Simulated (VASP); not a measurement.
# CdS: G0W0 on PBE, by tags set and frequency points

CdS, F-43m (no. 216), 2 atoms in the cell. PBE, GW; PAW potentials Cd_GW, S_GW (PBE set).

| Tags set | Frequency points | Quasiparticle gap on the mesh (eV) | Gap of the starting point on the mesh (eV) | Quasiparticle gap at the zone centre (eV) | Starting gap at the zone centre (eV) | Correction of the gap between the band edges on the mesh (eV) | Time (s) |
|---|---|---|---|---|---|---|---|
| NOMEGA = 48, OMEGAMAX left out | 48 | 1.93 | 1.13 | 1.93 | 1.13 | 0.80 | 48 |
| NOMEGA = 48, OMEGAMAX = 30 | 48 | 2.06 | 1.13 | 2.06 | 1.13 | 0.94 | 39 |
| NOMEGA = 96, OMEGAMAX left out | 96 | 1.91 | 1.13 | 1.91 | 1.13 | 0.78 | 39 |
| NOMEGA = 96, OMEGAMAX = 30 | 96 | 1.96 | 1.13 | 1.96 | 1.13 | 0.83 | 38 |
| NOMEGA = 96, OMEGAMAX = 20 | 96 | 1.92 | 1.13 | 1.92 | 1.13 | 0.79 | 53 |
| NOMEGA = 96, OMEGAMAX = 60 | 96 | 2.07 | 1.13 | 2.07 | 1.13 | 0.94 | 39 |
| NOMEGA = 200, OMEGAMAX left out | 200 | 1.90 | 1.13 | 1.90 | 1.13 | 0.77 | 43 |
| NOMEGA = 200, OMEGAMAX = 30 | 200 | 1.91 | 1.13 | 1.91 | 1.13 | 0.78 | 65 |

Limits: the gaps are those between levels on the mesh, so a band edge that lies off it isn't seen.

## Input of the first row

INCAR.step1:
```
  PREC = Accurate
  ENCUT = 300
  ISMEAR = 0
  SIGMA = 0.05
  LASPH = True
  LREAL = False
  GGA = PE
  ALGO = Normal
  EDIFF = 1E-8
  NELM = 150
  LWAVE = True
  LCHARG = False
  KPAR = 4
```

INCAR.step2, as INCAR.step1 but for:
```
- ALGO = Normal
- NELM = 150
+ ALGO = Exact
+ NELM = 1
+ ISTART = 1
+ NBANDS = 236
+ LOPTICS = True
```

INCAR.step3:
```
  PREC = Accurate
  ENCUT = 300
  ISMEAR = 0
  SIGMA = 0.05
  LASPH = True
  LREAL = False
  GGA = PE
  ALGO = EVGW0
  NBANDS = 236
  NBANDSGW = 13
  ENCUTGW = 160
  NOMEGA = 48
  PRECFOCK = Fast
  ISTART = 1
  LWAVE = False
  LCHARG = False
  NELMGW = 1
  KPAR = 4
```

KPOINTS:
```
k-points
0
Gamma
  4 4 4
```

POSCAR:
```
CdS
1.0
    0.0000000000      2.9165000000      2.9165000000
    2.9165000000      0.0000000000      2.9165000000
    2.9165000000      2.9165000000      0.0000000000
Cd S
1 1
Direct
    0.0000000000      0.0000000000      0.0000000000
    0.7500000000      0.7500000000      0.7500000000
```

Commands (each step's output is kept before the next begins):
```
cat potpaw_PBE.64/Cd_GW/POTCAR potpaw_PBE.64/S_GW/POTCAR > POTCAR
cp INCAR.step1 INCAR
mpirun -np 4 vasp_std > vasp.out
cp INCAR.step2 INCAR
mpirun -np 4 vasp_std > vasp.out
cp INCAR.step3 INCAR
mpirun -np 4 vasp_std > vasp.out
```

Changes of the last row against the first:
```
(step 3)
- NOMEGA = 48
+ NOMEGA = 200
+ OMEGAMAX = 30
```

VASP 6.6.1 took 48 s on 4 cores (Intel Xeon 6975P-C (Granite Rapids)), a shared host.
